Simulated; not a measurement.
BSe as a GaSe-type monolayer, relaxed with r2SCAN, was run under altered settings. All numbers are computed, without spin polarisation but where a row says otherwise.

```
CELL_PARAMETERS angstrom
3.24309 0.00000 0.00000
-1.62154 2.80859 0.00000
0.00000 0.00000 30.51009
ATOMIC_POSITIONS crystal
B 0.33333 0.66667 0.38857
B 0.33333 0.66667 0.33250
Se 0.66667 0.33333 0.41924
Se 0.66667 0.33333 0.30183
```
Two periodic directions, a and b.

The base run's other keys:
```yaml
crystal:
  periodic: [true, true, false]
kpoints:
  mp_grid: { grid: [6, 6, 1] }
hamiltonian:
  xc: hse06
scf:
  occupations: { method: fixed }
  n_extra_bands: 5
```

It takes 18 iterations with 5549 plane waves at 420 eV and 7 k points, and leaves a mean stress of -0.94 N/m. The gap over this mesh is 3.482 eV. It ran on 4 threads of Arm Neoverse N1, on a shared host.

Outcomes, with energy and stress as changes against the base:
```
                                  setting    outcome  ΔF (meV/atom)  Δ mean stress (N/m)  gap on the mesh (eV)  iterations  wall time
                scf.exx.ecutfock_ratio: 4  converged            0.0                  0.0                 3.482          18       74 s
 PBE hybrid, exx coeff 0.4, omega 0.5 1/Å  converged              –                 -0.1                 3.254          20       86 s
PBE hybrid, exx coeff -0.2, omega 0.3 1/Å    refused              –                    –                     –           –     0.04 s
        scf.occupations: fermi_dirac 0.05  converged            0.0                  0.0                 3.482          18       76 s
```
A dash marks a value that wasn't obtained or can't be compared. Stress is positive in compression. The base took 76 s.

- PBE hybrid, exx coeff 0.4, omega 0.5 1/Å. That is 40 % exact exchange, screened with ω = 0.5 1/Å, against HSE06's 25 % screened at 0.208 1/Å. The mean stress moves by -0.1 N/m and the gap on the mesh by -0.227 eV (to 3.254). Totals of different functionals aren't comparable.
- PBE hybrid, exx coeff -0.2, omega 0.3 1/Å. It is rejected at once. Error: invalid value for `hamiltonian.xc.exx.coeff`: must be finite and in (0, 1]; got -0.2

Within 1 meV an atom, 0.1 N/m and 0.005 eV of the base stay: scf.exx.ecutfock_ratio: 4; scf.occupations: fermi_dirac 0.05.

The runs are scalar-relativistic, without spin-orbit coupling.

The program warns that its thresholds are loose for a hybrid's stress.

The meshes of the hybrids are coarse, so their gaps aren't converged to the digits shown.
